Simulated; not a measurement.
input.yaml

```yaml
crystal:
  lattice:
    - [-2.0405923123, 2.0405923123, 2.0405923123]
    - [2.0405923123, -2.0405923123, 2.0405923123]
    - [2.0405923123, 2.0405923123, -2.0405923123]
  atoms:
    - { symbol: "Y", position: [0.0, 0.0, 0.0] }
hamiltonian:
  xc: pbesol
  pseudopotentials:
    kind: paw
    paw:
      "Y": "pseudopotentials/Y.paw"
basis:
  ecutwfc: 420
  fft_grid_basis: typed
kpoints:
  mp_grid: { grid: [13, 13, 13], shift: [0, 0, 0] }
magnetization:
  spin_polarized: false
scf:
  occupations: { method: fermi_dirac, width: 0.1 }
  lower_state_search: "off"
output:
  stress: true
```

Terminal output

```
Warning: the record states the generating functional pbe (its physics header spells it `PBE`), which answers neither for hamiltonian.xc's functional nor for the pbesol family's — results may be inconsistent (PPs are generated against a specific XC)
Engine: dft, aarch64-unknown-linux-gnu
Pseudopotentials: kind: paw
Pseudopotential: Y, paw, valence charge 11, recommended cutoff 420 eV (normal) 
Functional definition: PBEsol
  exchange = pbesol_x
  correlation = pbesol_c
Crystal: 1 atoms, lattice volume = 33.988 Å³
Basis set: ecut = 420 eV, 675 PW (Γ)
Bands: 10, of which v1, the nominal top of the filled ones, is band 6 counted from 1 (5 counted from 0)
Symmetry: 48 space group operations
Space group: Im-3m (ITA 229), of the structure as read, at distance tolerance 3.2e-5 Å
k-points: 84 of 2197
Non-local potential: Y, projectors of the file, l = 0: 3, l = 1: 2, l = 2: 2, l = 3: 1
PAW form: soft (Blöchl's): semilocal exchange-correlation on the pseudo side does not see the compensation charge
PAW frozen core: Y, regenerated for the run's functional, and the local potential with it (the file was generated under x = pbe(κ = 0.804, μ = 0.2195149727645171), c = pbe(β = 0.06672455060314922))
PAW one-centre angular grid: Y, 590 points (default); XC on 64 Gauss nodes
Initial density: superposition of atomic densities (neutral atoms: chi_scale 0, normalization atom), corrected by the library's trained network
Initial wavefunctions: pseudopotential atomic-orbital guess
Functional: x = pbesol(κ = 0.804, μ = 0.12345679012345678), c = pbesol(β = 0.046)
SCF iter   1: F=—  HF=-3794.961471 eV  |F-HF|=—  |Δ(HF+E_count)|=         —  Δρ=1.79e-3  dr2=5.60e-4  ethr=1.77e-3  ⟨swp⟩=5.0  Hψ=4777  notcnv=0
SCF iter   2: F=—  HF=-3794.961472 eV  |F-HF|=—  |Δ(HF+E_count)|=   1.25e-6  Δρ=9.72e-4  dr2=1.66e-4  ethr=5.09e-6  ⟨swp⟩=2.2  Hψ=1899  notcnv=0
SCF iter   3: F=—  HF=-3794.961516 eV  |F-HF|=—  |Δ(HF+E_count)|=   4.41e-5  Δρ=1.47e-4  dr2=7.30e-6  ethr=1.51e-6  ⟨swp⟩=1.9  Hψ=953  notcnv=0
SCF iter   4: F=—  HF=-3794.961517 eV  |F-HF|=—  |Δ(HF+E_count)|=   4.12e-7  Δρ=4.61e-5  dr2=5.31e-7  ethr=6.63e-8  ⟨swp⟩=2.5  Hψ=1227  notcnv=0
iter 5 did not close the SCF: its close was put off for the readings that it lacked (scf_convergence_deferred on its scf_iter line)
SCF iter   5: F=-3794.961517 eV  HF=-3794.961517 eV  |F-HF|=1.17e-8  |Δ(HF+E_count)|=   3.69e-8  Δρ=8.07e-6  dr2=2.22e-8  ethr=4.83e-9  ⟨swp⟩=2.0  Hψ=1287  notcnv=0
SCF iter   6: F=-3794.961517 eV  HF=-3794.961517 eV  |F-HF|=8.79e-10  |Δ(HF+E_count)|=   5.36e-9  Δρ=2.07e-6  dr2=1.39e-9  ethr=2.02e-10  ⟨swp⟩=2.0  Hψ=2637  notcnv=0
SCF 1 converged in 6 iterations: F = -3794.961517 eV  dr2 = 1.39e-9
SCF converged after 6 iterations
Free energy (F): -3794.961517 eV
Harris-Foulkes:  -3794.961517 eV  (|F-HF|=8.79e-10)
Internal energy: -3794.878499 eV  (E = F + TS)
E sigma→0 (E₀):  -3794.920008 eV
Entropy (-TS):   -0.083018 eV (-83.018 meV/atom)
Fermi energy:    8.963817 eV
--- Per-component energies (eV) ---
  E_band       = -127.456037
  E_kinetic    = 303.592660
  E_local      = -627.260254  (includes V_loc(G=0)·N_el)
  E_nonlocal   = 51.632825
  E_hartree    = 198.095626
  E_xc         = -170.843341
  E_vxc        = -197.001507  (∫ρ·V_xc dr)
  E_paw        = -2773.406098  (= ΣΔE_a)
  E_vpaw       = -54.610119  (= ΣTr[D̂ρ^β])
  E_aug_tail   = 0.000002  (compensation charges beyond the density's cutoff)
  E_ewald      = -776.838692
  E_core_change = 0.148773  (= ΣΔE_core)
  E_smearing   = -0.083018  (= −TS)
  E_closure    = 0.000000  (closes the sum)
  Σ components = -3794.961517   (vs F -3794.961517, Δ=0.00e0)
--- Stress (GPa, compression-positive) ---
       -2.745639       0.000000       0.000000
        0.000000      -2.745639       0.000000
        0.000000       0.000000      -2.745639
  P = ⅓ Tr σ = -2.7456 GPa (-27.456 kbar)
```

The PBEsol equation of state behind this took 0.84 s of wall time on 2 threads of Arm Neoverse V1. The host was shared with other jobs. The program was a development build.
